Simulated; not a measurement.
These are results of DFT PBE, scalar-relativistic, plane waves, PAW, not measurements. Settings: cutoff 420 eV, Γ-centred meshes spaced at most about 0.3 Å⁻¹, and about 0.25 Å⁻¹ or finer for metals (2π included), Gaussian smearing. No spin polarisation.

These are static total energies at zero pressure.

Question: Order these relaxed structures of Te5W by energy, lowest first, with the energy over the lowest of them.
A.

Space group F-43m (No. 216). a = 10.661 Å, b = 10.661 Å, c = 10.661 Å, α = 90.00°, β = 90.00°, γ = 90.00°
```csv
atom,site,symmetry,x,y,z
Te,16e,.3m,0.6368,0.1368,0.8632
Te,4d,-43m,0.2500,0.2500,0.7500
W,4b,-43m,0.5000,0.0000,0.0000
```

B.

Space group P6/mmm (No. 191). a = 5.496 Å, b = 5.496 Å, c = 6.028 Å, α = 90.00°, β = 90.00°, γ = 120.00°
| atom | site | symmetry | x | y | z |
| --- | --- | --- | --- | --- | --- |
| Te | 2c | -6m2 | 0.3333 | 0.6667 | 0.0000 |
| Te | 2d | -6m2 | 0.3333 | 0.6667 | 0.5000 |
| Te | 1a | 6/mmm | 0.0000 | 0.0000 | 0.0000 |
| W | 1b | 6/mmm | 0.0000 | 0.0000 | 0.5000 |

Answer: B (0 meV/atom), A (43 meV/atom). Counting Te atoms around W (those within 1.25 times the shortest such distance or 1.15 times the sum of covalent radii): B has W 8; A has W 4. B holds Te–Te bonds in all directions (shortest 3.01 Å); in A the shortest Te–Te distance is 3.41 Å. Both come from invented guesses. The lowest form computed isn't among them: it has space group P-62m (No. 189), 33.2 Å³/atom and lies 0.40 eV/atom below the best shown. Even the lowest of the cells shown lies +0.73 eV/atom against the elements.

These runs have no spin–orbit coupling, which can matter for Te and W. Cells relaxed within their symmetry can be saddle points. Some types were kept out of the candidates beforehand, so the set may lack a known form.
